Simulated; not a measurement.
The calculation used DFT PBE, scalar-relativistic, plane waves, PAW. Settings: cutoff 420 eV, Γ-centred meshes spaced at most about 0.3 Å⁻¹ (2π included), Gaussian smearing. No spin polarisation.

All energies are static (0 K, no zero-point motion).

Compare these two cells of BaCdCl4, each relaxed at this level.

A.

Space group I-4m2 (No. 119). a = 5.666 Å, b = 5.666 Å, c = 13.877 Å, α = 90.00°, β = 90.00°, γ = 90.00°
```
atom  site  symmetry       x       y       z
  Ba    2c      -4m2  0.0000  0.5000  0.2500
  Cd    2a      -4m2  0.0000  0.0000  0.0000
  Cl    4f      2mm.  0.0000  0.5000  0.0239
  Cl    4e      2mm.  0.0000  0.0000  0.1831
```

B.

Space group Cmmm (No. 65). a = 9.439 Å, b = 9.574 Å, c = 4.363 Å, α = 90.00°, β = 90.00°, γ = 90.00°
| atom | site | symmetry | x | y | z |
| --- | --- | --- | --- | --- | --- |
| Ba | 2a | mmm | 0.0000 | 0.0000 | 0.0000 |
| Cd | 2c | mmm | 0.5000 | 0.0000 | 0.5000 |
| Cl | 4h | 2mm | 0.2233 | 0.0000 | 0.5000 |
| Cl | 4i | m2m | 0.5000 | 0.1775 | 0.0000 |

Question: Which would you expect to be lower, and how large is the difference?

Answer: B is lower, by 19 meV/atom. A has Ba and Cd ordered on anatase sites, space group I-4m2 (No. 119), 37.1 Å³/atom and a gap of 2.79 eV on its mesh; B has Ba and Cd ordered on rutile sites, space group Cmmm (No. 65), 32.9 Å³/atom and a gap of 3.15 eV. Counting Cl atoms around Ba and Cd (those within 1.25 times the shortest such distance or 1.15 times the sum of covalent radii; a plus sign parts nearer from farther groups), A has Ba 6, Cd 2+4 and B has Ba 6, Cd 6. The denser one is the lower, and pressure would at first widen the difference. In A, Ba has 6 Cl at 2.98–3.14 Å; around Cd lie 2 Cl at 2.54 Å and 4 Cl at 2.85 Å; around Cl on its first site lie 2 Cd at 2.85 Å and 1 Ba at 3.14 Å; 1 more site not described. In B, Ba has 6 Cl at 3.03–3.09 Å; around Cd lie 6 Cl at 2.61–2.77 Å; Cl on a site of symmetry 2mm is surrounded by 1 Cd at 2.61 Å and 2 Ba at 3.03 Å; 1 more site not described. Both come from invented guesses. The lowest form computed isn't among them: it has space group I-42m (No. 121), 32.2 Å³/atom and lies 39 meV/atom below the best shown.

Kohn–Sham gaps at this level usually fall short of measured ones. Cells relaxed within their symmetry can be saddle points. Some structure types and database cells were kept out of the candidates from the start, so a known form may be missing.
